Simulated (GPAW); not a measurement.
Here is a GPAW 26.7.0 calculation.

The input run.py:

```python
from ase import Atoms
from ase.dft.bandgap import bandgap
from ase.io import write
from ase.units import GPa
from gpaw import GPAW, PW

atoms = Atoms(['Ag', 'Pd'],
              cell=[[2.84256, 0.0, 0.0],
                    [0.0, 2.84256, 0.0],
                    [0.0, 0.0, 4.07453]],
              scaled_positions=[[0.5, 0.5, 0.5],
                                [0.0, 0.0, 0.0]],
              pbc=True)

calc = GPAW(mode=PW(600),
            xc='PBE',
            kpts={'size': (9, 9, 7), 'gamma': True},
            occupations={'name': 'fermi-dirac', 'width': 0.05},
            nbands=30,
            convergence={'density': 1e-05, 'energy': 1e-05},
            maxiter=150,
            txt='gpaw.txt')
atoms.calc = calc
energy = atoms.get_potential_energy()
forces = atoms.get_forces()
stress = atoms.get_stress()
calc.write('gs.gpw')
write('result.traj', atoms)
print(f'Energy: {energy:.6f} eV')
print('Forces (eV/A):')
print(forces.round(4))
print('Stress (GPa):', (stress / GPa).round(3))
print('Fermi level:', round(calc.get_fermi_level(), 4), 'eV')
print(f'Gap: {bandgap(calc)[0]:.4f} eV, direct: {bandgap(calc, direct=True)[0]:.4f} eV')
```

Potentials or basis: GPAW PAW data sets (gpaw-data 1.2.1), pw.

Launch:

```console
$ OMP_NUM_THREADS=1 python run.py
```

Question: Estimate the pressure.

Answer: -0.1 GPa.

Question: What does it give for the band gap on the k mesh?

Answer: None (metal or under the smearing width).

Stress tensor (GPa, compression positive):
```
-0.33  0.00  0.00
 0.00 -0.33  0.00
 0.00  0.00  0.38
```

Run time: the PBE single point behind this (2 atoms in its input) took 46 s of wall time on one thread of Arm Neoverse V1. The host was shared with other jobs, which can slow a run.
